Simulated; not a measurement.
An input:

```yaml
crystal:
  lattice:
    - [14.0, 0.0, 0.0]
    - [0.0, 14.4, 0.0]
    - [0.0, 0.0, 14.8]
  atoms:
    - { symbol: Fe, position: [0.5, 0.5, 0.5], spin: 4.0 }
  symmetry: { detect: false, time_reversal: true }
hamiltonian:
  xc: r2scan
  pseudopotentials:
    kind: paw
    paw:
      Fe: "pseudopotentials/Fe.paw"
basis:
  ecutwfc: 500
  fft_grid_basis: typed
kpoints:
  mp_grid: { grid: [1, 1, 1], shift: [0, 0, 0] }
magnetization:
  spin_polarized: true
scf:
  occupations: { method: fermi_dirac, width: 0.01 }
```

Output

```
Engine: dft, aarch64-unknown-linux-gnu
Pseudopotentials: kind: paw
Pseudopotential: Fe, paw, valence charge 16, recommended cutoff 500 eV (meta_gga) 
Functional definition: r2SCAN
  parameter k0 = 0.174
  parameter k1 = 0.065
  parameter a1 = 4.9479
  exchange = r2scan_x(k0 = k0, k1 = k1, a1 = a1)
  correlation = r2scan_c
Crystal: 1 atoms, lattice volume = 2983.680 Å³
Basis set: ecut = 500 eV, 75747 PW (Γ), exchange–correlation on 432×432×432 points (64 copies of the dense FFT grid, shifted against one another)
Bands: 14, of which v1, the nominal top of the filled ones, is band 8 counted from 1 (7 counted from 0)
Symmetry: 1 space group operations
k-points: 1
Non-local potential: Fe, projectors of the file, l = 0: 3, l = 1: 2, l = 2: 3, l = 3: 1
PAW form: soft (Blöchl's): semilocal exchange-correlation on the pseudo side does not see the compensation charge
PAW frozen core: Fe, regenerated for the run's functional (the file was generated under x = pbe(κ = 0.804, μ = 0.2195149727645171), c = pbe(β = 0.06672455060314922))
PAW one-centre angular grid: Fe, 590 points (default); XC on 160 Gauss nodes
Initial density: superposition of atomic densities (neutral atoms: chi_scale 0, normalization atom)
Starting moments: Σ|m| = 4 μB on 1 of 1 site
Initial wavefunctions: pseudopotential atomic-orbital guess
Functional: x = r2scan, c = r2scan; τ floored in thin density (d = 2e-4 eV/Å³)
iter 1 solved again at ethr=5.30e-4 eV; its pass at ethr=3.10e-3 eV (dr2=8.48e-2 eV) is discarded
SCF iter   1: F=—  HF=-4480.402127 eV  |F-HF|=—  |Δ(HF+E_count)|=         —  Δρ=3.22e-3 (↑3.22e-3 ↓8.22e-4)  dr2=1.15e-1  dr2_τ=8.03e-4  dr2_m=1.10e-1  M=4.000 μB ∫|m|=4.092 μB  β_m=1.00  ethr=5.30e-4  ⟨swp⟩=1.5  Hψ=257  notcnv=0
Mixer restart at iter 1: flushing history
eigensolver tolerance schedule calibrated: the retry pair's looser diagonalisation under-reported the residual by θ = 0.26 (0.34/decade); ethr = c·dr2/N_el runs at the constant in force after the calibration composes with the one it found (an armed cap, an earlier calibration), c = 8.7e-3
spin=Collinear: Resta preconditioning applied to the charge; magnetization (m = ρ↑ − ρ↓) channel mixes plain (no charge-response kernel on spin).
SCF iter   2: F=—  HF=-4481.469209 eV  |F-HF|=—  |Δ(HF+E_count)|=         —  Δρ=7.75e-3 (↑8.60e-5 ↓7.75e-3)  dr2=3.94e-1  dr2_τ=1.25e-2  dr2_m=4.11e-1  M=4.000 μB ∫|m|=4.137 μB  β_m=1.00  ethr=6.22e-5  ⟨swp⟩=5.0  Hψ=74  notcnv=0
SCF iter   3: F=—  HF=-4481.087998 eV  |F-HF|=—  |Δ(HF+E_count)|=   3.81e-1  Δρ=9.37e-4 (↑5.13e-4 ↓9.37e-4)  dr2=2.10e-2  dr2_τ=6.68e-4  dr2_m=6.79e-3  M=4.000 μB ∫|m|=4.145 μB  β_m=1.00  ethr=2.71e-5  ⟨swp⟩=6.5  Hψ=117  notcnv=0
SCF iter   4: F=—  HF=-4481.122146 eV  |F-HF|=—  |Δ(HF+E_count)|=   3.41e-2  Δρ=1.06e-3 (↑2.74e-4 ↓1.06e-3)  dr2=3.01e-2  dr2_τ=6.71e-4  dr2_m=5.85e-3  M=4.000 μB ∫|m|=4.145 μB  β_m=1.00  ethr=1.14e-5  ⟨swp⟩=7.5  Hψ=114  notcnv=0  defer=1  κ⁻¹=1.0e0(r=1)
SCF iter   5: F=—  HF=-4481.117539 eV  |F-HF|=—  |Δ(HF+E_count)|=   4.61e-3  Δρ=1.09e-3 (↑2.62e-4 ↓1.09e-3)  dr2=3.11e-2  dr2_τ=6.80e-4  dr2_m=6.35e-3  M=4.000 μB ∫|m|=4.145 μB  β_m=1.00  ethr=1.14e-5  ⟨swp⟩=4.0  Hψ=62  notcnv=0  defer=1  κ⁻¹=5.6e-3(r=2)
SCF iter   6: F=—  HF=-4481.183436 eV  |F-HF|=—  |Δ(HF+E_count)|=   6.59e-2  Δρ=4.36e-4 (↑3.08e-4 ↓4.36e-4)  dr2=6.11e-3  dr2_τ=2.31e-4  dr2_m=6.27e-4  M=4.000 μB ∫|m|=4.139 μB  β_m=1.00  ethr=1.14e-5  ⟨swp⟩=5.5  Hψ=102  notcnv=0  defer=1  κ⁻¹=4.9e-4(r=3)
SCF iter   7: F=—  HF=-4481.204556 eV  |F-HF|=—  |Δ(HF+E_count)|=   2.11e-2  Δρ=3.59e-4 (↑1.52e-4 ↓3.59e-4)  dr2=3.01e-3  dr2_τ=2.25e-5  dr2_m=6.09e-4  M=4.000 μB ∫|m|=4.128 μB  β_m=1.00  ethr=3.32e-6  ⟨swp⟩=4.5  Hψ=89  notcnv=0  defer=4  κ⁻¹=1.8e-4(r=4)
SCF iter   8: F=—  HF=-4481.216779 eV  |F-HF|=—  |Δ(HF+E_count)|=   1.22e-2  Δρ=1.94e-4 (↑1.33e-4 ↓1.94e-4)  dr2=1.25e-3  dr2_τ=7.78e-6  dr2_m=1.45e-4  M=4.000 μB ∫|m|=4.120 μB  β_m=1.00  ethr=1.63e-6  ⟨swp⟩=4.5  Hψ=74  notcnv=0  defer=4  κ⁻¹=1.5e-4(r=5)
SCF iter   9: F=—  HF=-4481.219648 eV  |F-HF|=—  |Δ(HF+E_count)|=   2.87e-3  Δρ=2.08e-4 (↑9.07e-5 ↓2.08e-4)  dr2=1.06e-3  dr2_τ=5.60e-6  dr2_m=2.23e-4  M=4.000 μB ∫|m|=4.114 μB  β_m=1.00  ethr=6.80e-7  ⟨swp⟩=5.0  Hψ=79  notcnv=0  defer=4  κ⁻¹=1.3e-4(r=6)
SCF iter  10: F=—  HF=-4481.226296 eV  |F-HF|=—  |Δ(HF+E_count)|=   6.65e-3  Δρ=5.98e-5 (↑2.63e-5 ↓5.98e-5)  dr2=1.52e-4  dr2_τ=2.28e-6  dr2_m=1.89e-5  M=4.000 μB ∫|m|=4.096 μB  β_m=1.00  ethr=5.74e-7  ⟨swp⟩=5.5  Hψ=100  notcnv=0  defer=4  κ⁻¹=1.2e-4(r=7)
SCF iter  11: F=—  HF=-4481.227136 eV  |F-HF|=—  |Δ(HF+E_count)|=   8.40e-4  Δρ=1.52e-5 (↑6.39e-6 ↓1.52e-5)  dr2=6.18e-6  dr2_τ=1.82e-7  dr2_m=1.34e-6  M=4.000 μB ∫|m|=4.096 μB  β_m=1.00  ethr=8.26e-8  ⟨swp⟩=4.5  Hψ=84  notcnv=0  defer=4  κ⁻¹=1.1e-4(r=8)
SCF iter  12: F=—  HF=-4481.227171 eV  |F-HF|=—  |Δ(HF+E_count)|=   3.51e-5  Δρ=1.76e-5 (↑5.73e-6 ↓1.76e-5)  dr2=1.02e-5  dr2_τ=8.23e-8  dr2_m=1.38e-6  M=4.000 μB ∫|m|=4.098 μB  β_m=1.00  ethr=3.35e-9  ⟨swp⟩=4.0  Hψ=88  notcnv=0  defer=4  κ⁻¹=2.4e-5(r=8)
SCF iter  13: F=—  HF=-4481.227187 eV  |F-HF|=—  |Δ(HF+E_count)|=   1.56e-5  Δρ=9.43e-6 (↑2.80e-6 ↓9.43e-6)  dr2=2.98e-6  dr2_τ=2.09e-8  dr2_m=4.07e-7  M=4.000 μB ∫|m|=4.097 μB  β_m=1.00  ethr=3.35e-9  ⟨swp⟩=4.0  Hψ=76  notcnv=0  defer=4  κ⁻¹=2.0e-5(r=8)
SCF iter  14: F=—  HF=-4481.227197 eV  |F-HF|=—  |Δ(HF+E_count)|=   9.96e-6  Δρ=2.46e-6 (↑1.32e-6 ↓2.46e-6)  dr2=2.06e-7  dr2_τ=1.81e-9  dr2_m=2.34e-8  M=4.000 μB ∫|m|=4.098 μB  β_m=1.00  ethr=1.62e-9  ⟨swp⟩=3.5  Hψ=65  notcnv=0  defer=4  κ⁻¹=2.2e-6(r=8)
SCF iter  15: F=—  HF=-4481.227197 eV  |F-HF|=—  |Δ(HF+E_count)|=   2.83e-7  Δρ=1.69e-6 (↑9.43e-7 ↓1.69e-6)  dr2=5.23e-8  dr2_τ=6.51e-10  dr2_m=8.09e-9  M=4.000 μB ∫|m|=4.098 μB  β_m=1.00  ethr=1.12e-10  ⟨swp⟩=3.5  Hψ=65  notcnv=0  defer=4  κ⁻¹=3.3e-7(r=8)
SCF iter  16: F=—  HF=-4481.227191 eV  |F-HF|=—  |Δ(HF+E_count)|=   5.96e-6  Δρ=1.70e-6 (↑7.80e-7 ↓1.70e-6)  dr2=4.72e-8  dr2_τ=5.41e-10  dr2_m=6.38e-9  M=4.000 μB ∫|m|=4.098 μB  β_m=1.00  ethr=2.84e-11  ⟨swp⟩=4.0  Hψ=80  notcnv=0  defer=4  κ⁻¹=4.0e-7(r=8)
SCF iter  17: F=-4481.227200 eV  HF=-4481.227194 eV  |F-HF|=5.66e-6  |Δ(HF+E_count)|=   2.92e-6  Δρ=1.84e-6 (↑7.84e-7 ↓1.84e-6)  dr2=4.95e-8  dr2_τ=6.10e-10  dr2_m=8.75e-9  M=4.000 μB ∫|m|=4.098 μB  ethr=2.56e-11  ⟨swp⟩=1.0  Hψ=95  notcnv=0
SCF 1 converged in 17 iterations: F = -4481.227200 eV  dr2 = 4.95e-8
```

The run was cut off at its time limit.

The run behind this was stopped at its time limit after 18 min of wall time on 4 threads of Arm Neoverse V1, with a peak memory of 5.8 GiB. Command: `dft run input.yaml --threads 4 --pin off --max-ram 10240MiB --backend cpu --events-out ev --progress --plain --runs-dir out`. The host was shared, so the time is rough. The program was a development build.
